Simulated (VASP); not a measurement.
# Al2Cu (I4_1/amd) in VASP: notebook

The runs below take Al2Cu through single point, relaxation of cell and atoms, with PBE.

All numbers are computed with VASP 6.6.1; they aren't measurements. Logs are shortened: lines on timing, memory, paths and dates and some standing lists are left out, and cuts for length are marked.

**1. The crystal as given**

Symmetry: I4_1/amd, No. 141, tetragonal system. Conventional cell: a = 4.246 Å, b = 4.246 Å, c = 10.673 Å, α = 90.00°, β = 90.00°, γ = 90.00°. Al (site symmetry 2mm) is surrounded by 3 Cu at 2.17 to 2.20 Å. Cu (site symmetry -4m2) is surrounded by 6 Al at 2.17 to 2.20 Å.

The cell was built by a generator and needn't be a form met in nature.

**2. Single point, PBE**

The input, INCAR:

```
SYSTEM = Al2Cu
  PREC = Accurate
  ENCUT = 520
  EDIFF = 1E-6
  ISMEAR = 0
  SIGMA = 0.1
  LREAL = .False.
  LASPH = .True.
  NELM = 100
  ALGO = Normal
  ISIF = 2
  LWAVE = .False.
  LCHARG = .False.
  GGA = PE
  NBANDS = 26
```

The input, KPOINTS:

```
Automatic mesh
0
Gamma
  6 6 6
  0 0 0
```

The input, POSCAR:

```
Al2Cu
1.0
   -2.1229724849      2.1229724849      5.3363170995
    2.1229724849     -2.1229724849      5.3363170995
    2.1229724849      2.1229724849     -5.3363170995
Al Cu
4 2
Direct
    0.2066000000      0.2066000000      0.0000000000
    0.9566000000      0.4566000000      0.5000000000
    0.5434000000      0.0434000000      0.5000000000
    0.7934000000      0.7934000000      0.0000000000
    0.0000000000      0.0000000000      0.0000000000
    0.7500000000      0.2500000000      0.5000000000
```

Potentials or basis: VASP PAW PBE potentials, release 64 (Al, Cu).

The run is started by

```
$ cat potpaw_PBE.64/Al/POTCAR potpaw_PBE.64/Cu/POTCAR > POTCAR
$ mpirun -np 1 vasp_std > vasp.out
```

OUTCAR:

```text
SYSTEM = Al2Cu
   PREC = Accurate
   ENCUT = 520
   EDIFF = 1E-6
   ISMEAR = 0
   LREAL = .False.
   LASPH = .True.
   NELM = 100
   ISIF = 2
   GGA = PE

 ion  position               nearest neighbor table
   1  0.207  0.207  0.000-   6 2.17   6 2.17   5 2.20   3 2.75   3 2.75   4 3.14   4 3.14   4 3.14
                             4 3.14
   2  0.957  0.457  0.500-   5 2.17   5 2.17   6 2.20   4 2.75   4 2.75   3 3.14   3 3.14   3 3.14
                             3 3.14
   3  0.543  0.043  0.500-   5 2.17   5 2.17   6 2.20   1 2.75   1 2.75   2 3.14   2 3.14   2 3.14
                             2 3.14
   4  0.793  0.793  0.000-   6 2.17   6 2.17   5 2.20   2 2.75   2 2.75   1 3.14   1 3.14   1 3.14
                             1 3.14
   5  0.000  0.000  0.000-   3 2.17   2 2.17   3 2.17   2 2.17   1 2.20   4 2.20
   6  0.750  0.250  0.500-   4 2.17   1 2.17   4 2.17   1 2.17   2 2.20   3 2.20

  LATTYP: Found a body centered tetragonal cell.
 ALAT       =     4.2459449698
 C/A-ratio  =     2.5136063409

  Lattice vectors:

 A1 = (  -2.1229724849,   2.1229724849,   5.3363170995)
 A2 = (   2.1229724849,  -2.1229724849,   5.3363170995)
 A3 = (   2.1229724849,   2.1229724849,  -5.3363170995)

Analysis of symmetry for initial positions (statically):
=====================================================================
 Subroutine PRICEL returns:
 Original cell was already a primitive cell.

 Routine SETGRP: Setting up the symmetry group for a
 body centered tetragonal supercell.

 Subroutine GETGRP returns: Found 16 space group operations
 (whereof  8 operations were pure point group operations)
 out of a pool of 16 trial point group operations.

The static configuration has the point symmetry D_2d.
 The point group associated with its full space group is D_4h.

Analysis of symmetry for dynamics (positions and initial velocities):
=====================================================================
 Subroutine PRICEL returns:
 Original cell was already a primitive cell.

 Routine SETGRP: Setting up the symmetry group for a
 body centered tetragonal supercell.

 Subroutine GETGRP returns: Found 16 space group operations
 (whereof  8 operations were pure point group operations)
 out of a pool of 16 trial point group operations.

The dynamic configuration has the point symmetry D_2d.
 The point group associated with its full space group is D_4h.

 Subroutine INISYM returns: Found 16 space group operations
 (whereof  8 operations are pure point group operations),
 and found     1 'primitive' translations

----------------------------------------------------------------------------------------

                                     Primitive cell

  volume of cell :      96.2034

  direct lattice vectors                    reciprocal lattice vectors
    -2.122972485  2.122972485  5.336317100     0.000000000  0.235518832  0.093697580
     2.122972485 -2.122972485  5.336317100     0.235518832  0.000000000  0.093697580
     2.122972485  2.122972485 -5.336317100     0.235518832  0.235518832  0.000000000

  length of vectors
     6.122932674  6.122932674  6.122932674     0.253472596  0.253472596  0.333073926

  position of ions in fractional coordinates (direct lattice)
     0.206600000  0.206600000  0.000000000
     0.956600000  0.456600000  0.500000000
     0.543400000  0.043400000  0.500000000
     0.793400000  0.793400000  0.000000000
     0.000000000  0.000000000  0.000000000
     0.750000000  0.250000000  0.500000000

  ion indices of the primitive-cell ions
   primitive index   ion index
                 1           1
                 2           2
                 3           3
                 4           4
                 5           5
                 6           6

----------------------------------------------------------------------------------------

 KPOINTS: Automatic mesh

Automatic generation of k-mesh.
 Grid dimensions read from file:
 generate k-points for:    6    6    6

 Generating k-lattice:

  Cartesian coordinates                     Fractional coordinates (reciprocal lattice)
     0.000000000  0.039253139  0.015616263     0.166666667  0.000000000 -0.000000000
     0.039253139  0.000000000  0.015616263     0.000000000  0.166666667 -0.000000000
     0.039253139  0.039253139  0.000000000     0.000000000  0.000000000  0.166666667

  Length of vectors
     0.042245433  0.042245433  0.055512321

  Shift w.r.t. Gamma in fractional coordinates (k-lattice)
     0.000000000  0.000000000  0.000000000

 Subroutine IBZKPT returns following result:
 ===========================================

 Found     30 irreducible k-points:

 Following reciprocal coordinates:
            Coordinates               Weight
  0.000000  0.000000  0.000000      1.000000
  0.166667 -0.000000  0.000000      8.000000
  0.333333 -0.000000  0.000000      8.000000
  0.500000  0.000000  0.000000      4.000000
  0.166667  0.166667  0.000000      8.000000
  0.333333  0.166667  0.000000     16.000000
[... 16 lines left out ...]
 -0.333333 -0.333333  0.166667      8.000000
 -0.166667 -0.333333  0.166667      8.000000
 [... further k-points ...]
   k-points           NKPTS =     30   k-points in BZ     NKDIM =     30   number of bands    NBANDS=     26
   number of dos      NEDOS =    301   number of ions     NIONS =      6
   total plane-waves  NPLWV = 110592
   dimension x,y,z NGX =    48 NGY =   48 NGZ =   48
   dimension x,y,z NGXF=    96 NGYF=   96 NGZF=   96
   ions per type =               4   2
   NGX,Y,Z   is equivalent  to a cutoff of  13.03, 13.03, 13.03 a.u.
   NGXF,Y,Z  is equivalent  to a cutoff of  26.07, 26.07, 26.07 a.u.
 SYSTEM =  Al2Cu
   PREC   = accura    normal or accurate (medium, high low for compatibility)
   ISTART =      0    job   : 0-new  1-cont  2-samecut
   ICHARG =      2    charge: 1-file 2-atom 10-const
   ISPIN  =      1    spin polarized calculation?
   LNONCOLLINEAR =      F non collinear calculations
   LSORBIT =      F    spin-orbit coupling
   LASPH  =      T    aspherical Exc in radial PAW
   ENCUT  =  520.0 eV  38.22 Ry    6.18 a.u.  11.38 11.38 11.38*2*pi/ulx,y,z
   NELM   =    100;   NELMIN=  2; NELMDL= -5     # of ELM steps
   EDIFF  = 0.1E-05   stopping-criterion for ELM
   LREAL  =      F    real-space projection
   EDIFFG = 0.1E-04   stopping-criterion for IOM
   NSW    =      0    number of steps for IOM
   IBRION =     -1    ionic relax: 0-MD 1-quasi-New 2-CG
   NFREE  =      0    steps in history (QN), initial steepest desc. (CG)
   ISIF   =      2    stress and relaxation
   ISYM   =      2    0-nonsym 1-usesym 2-fastsym
   POTIM  = 0.5000    time-step for ionic-motion
   TEBEG  =    0.0;   TEEND  =   0.0 temperature during run
   PSTRESS=    0.0 pullay stress
   NELECT =      34.0000    total number of electrons
   NUPDOWN=      -1.0000    fix difference up-down
   EMIN   =  10.00;   EMAX   =-10.00  energy-range for DOS
   EFERMI =   0.00;   METHOD = LEGACY
   ISMEAR =     0;   SIGMA  =   0.10  broadening in eV -4-tet -1-fermi 0-gaus
   EFERMI_NEDOS =   21; number of points for ismear=-14 and -15
   IALGO  =     38    algorithm
   IMIX   =      4    mixing-type and parameters
     AMIX     =   0.40;   BMIX     =  1.00
     AMIX_MAG =   1.60;   BMIX_MAG =  1.00
  volume/ion in A,a.u.               =      16.03       108.20
  Fermi-wavevector in a.u.,A,eV,Ry     =   1.157456  2.187274 18.227773  1.339704
  Thomas-Fermi vector in A             =   2.294067
   LORBIT       =      0    0 simple, 1 ext, 2 COOP (PROOUT), +10 PAW based schemes
   GGA     = PE    functional components
   LHFCALC =     F    Hartree Fock is set to
   AEXX    =    0.0000 exact exchange contribution
   IVDW    =     0    specifies the selected vdW correction
   LEPSILON=     F    determine dielectric tensor
   LRPA    =     F    only Hartree local field effects (RPA)
 non-spin polarized calculation
 Gauss-broadening in eV      SIGMA  =   0.10
  energy-cutoff  :      520.00
  volume of cell :       96.20
 maximum number of plane-waves:      2615
 NGX is ok and might be reduce to    48
   NGX = 23   NGY = 23   NGZ = 23

 number of electron      33.9999998 magnetization

 Free energy of the ion-electron system (eV)
  ---------------------------------------------------
  ext. energy  EPLUGINS =         0.00000000
  ---------------------------------------------------
  free energy    TOTEN  =       -18.62082459 eV

  energy without entropy =      -18.61511769  energy(sigma->0) =      -18.61797114

 E-fermi :   7.1794     XC(G=0): -10.2510

 val. band max:        7.1220898251   @ k =  -0.3333   0.5000   0.3333
 cond. band min:       7.2699509823   @ k =   0.3333  -0.0000   0.0000
 fundamental gap:      0.1478611572
 Fermi energy:         7.1794197054

 k-point     1 :       0.0000    0.0000    0.0000
  band No.  band energies     occupation
      1      -3.5207      2.00000
      2       0.4462      2.00000
      3       0.6464      2.00000
      4       1.2394      2.00000
      5       1.4633      2.00000
      6       1.4650      2.00000
[... 18 lines left out ...]
     25      14.0452      0.00000
     26      15.0575      0.00000

 k-point     2 :       0.1667   -0.0000    0.0000
  band No.  band energies     occupation
      1      -3.2809      2.00000
      2       0.3249      2.00000
      3       0.7541      2.00000
      4       1.1734      2.00000
      5       1.3775      2.00000
      6       1.4583      2.00000
[... 18 lines left out ...]
     25      13.8503      0.00000
     26      14.2877      0.00000

 k-point     3 :       0.3333   -0.0000    0.0000
  band No.  band energies     occupation
      1      -2.6139      2.00000
      2       0.0098      2.00000
      3       0.7736      2.00000
      4       0.9472      2.00000
      5       1.3065      2.00000
      6       1.4540      2.00000
[... 572 lines left out ...]
 k-point    23 :      -0.3333   -0.3333    0.1667
  band No.  band energies     occupation
      1      -2.5597      2.00000
      2      -0.9904      2.00000
      3       0.8288      2.00000
      4       0.9862      2.00000
      5       1.3427      2.00000
      6       1.3974      2.00000
[... 18 lines left out ...]
     25      12.4644      0.00000
     26      13.0648      0.00000

 k-point    24 :      -0.1667   -0.3333    0.1667
  band No.  band energies     occupation
      1      -3.0004      2.00000
      2      -0.6394      2.00000
      3       0.8079      2.00000
      4       1.0565      2.00000
      5       1.3549      2.00000
      6       1.4367      2.00000
[... 18 lines left out ...]
     25      12.5320      0.00000
     26      13.0352      0.00000

 [... further k-points ...]
[... 5 lines left out ...]
  --------------------------------------------------------------------------------------
  -------------------------------------------------------------------------------------
  Total       14.1696226     14.1696226     22.4045626      0.0000000     -0.0000000      0.0000000
  in kB      235.9818020    235.9818020    373.1270221      0.0000000     -0.0000000      0.0000000
  external PRESSURE =     281.6968753 kB  Pullay stress =       0.0000000 kB

 VOLUME and BASIS-vectors are now :
 -----------------------------------------------------------------------------
  energy-cutoff  :      520.00
  volume of cell :       96.20
      direct lattice vectors                 reciprocal lattice vectors
    -2.122972485  2.122972485  5.336317100     0.000000000  0.235518832  0.093697580
     2.122972485 -2.122972485  5.336317100     0.235518832  0.000000000  0.093697580
     2.122972485  2.122972485 -5.336317100     0.235518832  0.235518832  0.000000000

 POSITION                                       TOTAL-FORCE (eV/Angst)
 -----------------------------------------------------------------------------------
      0.00000      0.00000      2.20497         0.000000     -0.000000      1.270194
      0.00000      2.12297      4.87312        -0.000000      0.000000      1.270194
      0.00000      2.12297      0.46319        -0.000000      0.000000     -1.270194
      0.00000      0.00000      8.46767         0.000000     -0.000000     -1.270194
      0.00000      0.00000      0.00000        -0.000000     -0.000000     -0.000000
      0.00000      2.12297      2.66816        -0.000000     -0.000000     -0.000000
 -----------------------------------------------------------------------------------
    total drift:                               -0.000000     -0.000000      0.000000

  FREE ENERGIE OF THE ION-ELECTRON SYSTEM (eV)
  ---------------------------------------------------
  free  energy   TOTEN  =       -18.6208245897 eV

  energy  without entropy=      -18.6151176925  energy(sigma->0) =      -18.61797114
```

Wall time 92 s (1 thread of Intel Xeon 6975P-C (Granite Rapids), shared host); peak memory 0.34 GiB.

What came out:

```
Free energy            : -18.6208 eV
Pressure               : 28.2 GPa
Largest force          : 1.270 eV/Å
Band gap on the k mesh : none (metal or under the smearing width)
```

Forces on the atoms (eV/Å):
```
Al   0.000  0.000  1.270
Al   0.000  0.000  1.270
Al   0.000  0.000 -1.270
Al   0.000  0.000 -1.270
Cu   0.000  0.000  0.000
Cu   0.000  0.000  0.000
```

Stress tensor (GPa, compression positive):
```
23.60  0.00  0.00
 0.00 23.60  0.00
 0.00  0.00 37.31
```

Caveat: the pressure on the cell as given is tens of GPa; forces of over 1 eV/Å show positions far from the minimum, so gaps and moduli don't describe the material at rest.

(Part 1 of 2 ends here.)
